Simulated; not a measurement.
This guess for Ga3BAs4 is about to be relaxed.

```yaml
crystal:
  lattice:
    - [3.82952, 0.00000, 0.00000]
    - [0.00000, 3.82952, 0.00000]
    - [0.00000, 0.00000, 10.83152]
  atoms:
    - { symbol: Ga, position: [0.00000, 0.00000, 0.75000] }
    - { symbol: Ga, position: [0.00000, 0.00000, 0.25000] }
    - { symbol: Ga, position: [0.50000, 0.50000, 0.50000] }
    - { symbol: B, position: [0.50000, 0.50000, 0.00000] }
    - { symbol: As, position: [0.50000, 0.00000, 0.12500] }
    - { symbol: As, position: [0.00000, 0.50000, 0.37500] }
    - { symbol: As, position: [0.50000, 0.00000, 0.62500] }
    - { symbol: As, position: [0.00000, 0.50000, 0.87500] }
```

Level of theory: DFT PBE, scalar-relativistic, plane waves, PAW. Cutoff 420 eV, Gaussian smearing, Γ-centred meshes. Cell and atoms relax first on a coarse mesh and then on a converged one. In between, the cell is made exact in the group found at 0.06 Å. The steps can't lower the symmetry of their start. No spin polarisation.

A guess keeps its type if space group and coordination stay and the shape of the cell changes little (axis ratios within about 15 %, angles within 6°); the volume may change.

Problem. Does it keep its structure type, or change into something else?

Solution. It keeps its type. The symmetry stays P-4m2 (No. 115). The volume per atom grows by 5.8 %, from 19.9 to 21.0 Å³. The shortest distance goes from 2.35 Å (B–As and Ga–As) to 2.24 Å (B–As). The ratio c/a of the conventional cell changes by a factor of 1.03. Counting neighbours within 15 % of an atom's shortest distance, the start has As 4, B 4, Ga 4 and the end As 4, B 4, Ga 4.

The last run used a 10×10×4 mesh (in the run's order of axes) for its 8-atom cell and Gaussian smearing of 0.02 eV. A structure relaxed within its symmetry needn't be a true minimum. Another cell of Ga3BAs4 relaxed alike, in P-43m, lies 23 meV/atom lower, so this cell isn't the stable form at this level.

Wall time of the runs with 8 atoms in the input, where recorded: PBE single point, 4.9 s; PBE cell relaxation (3 runs), 28 s to 2.6 min each. They ran on one thread of Intel Xeon 6975P-C (Granite Rapids). Launch command: `dft run input.yaml --threads 1 --pin off --max-ram 2560MiB --backend cpu --events-out ev --progress --plain --runs-dir out`. This isn't a like-for-like benchmark. The hosts were shared with other jobs. The program was a development build.
